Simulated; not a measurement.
Two states of VF$_{3}$

```xyz
8
Lattice="0.0000 3.8051 3.8051 3.8051 0.0000 3.8051 3.8051 3.8051 0.0000" Properties=species:S:1:pos:R:3 pbc="T T T"
V     0.0000    0.0000    0.0000
V     3.8051    3.8051    3.8051
F     1.9025    3.8051    3.8051
F     5.7076    3.8051    3.8051
F     3.8051    1.9025    3.8051
F     3.8051    5.7076    3.8051
F     3.8051    3.8051    1.9025
F     3.8051    3.8051    5.7076
```

Method: r2SCAN, with U_eff = 2.97 eV on V d (all-electron-ortho-atomic projectors); PAW, plane waves to 500 eV, 6×6×6 Γ-centred mesh, fermi-dirac occupations (width 0.1 eV), atoms fixed.

State A: V1 up, V2 up (collinear spin). State B: V1 up, V2 down (collinear spin).

Task: Compare the two self-consistent states.

Result: State B is lower by 3.2 meV an atom at zero smearing.

| state | free energy (meV/atom) | largest moment in a small sphere (μB) | net moment (μB/cell) | gap on mesh (eV) | pressure (GPa) | largest force (eV/Å) |
| --- | --- | --- | --- | --- | --- | --- |
| A | 3.2 | 1.53 | 4.00 | 2.35 | 8.4 | 0.01 |
| B | 0.0 | 1.52 | 0.00 | 2.90 | 8.2 | 0.02 |

Origin: a known structure type with other elements, at an estimated volume, so it need not be a known compound.

Of two timed runs behind this (inputs of 8 atoms), the shorter took 5.8 min of wall time and the longer 7.2 min, on one thread (processor not recorded). The program was a development build.
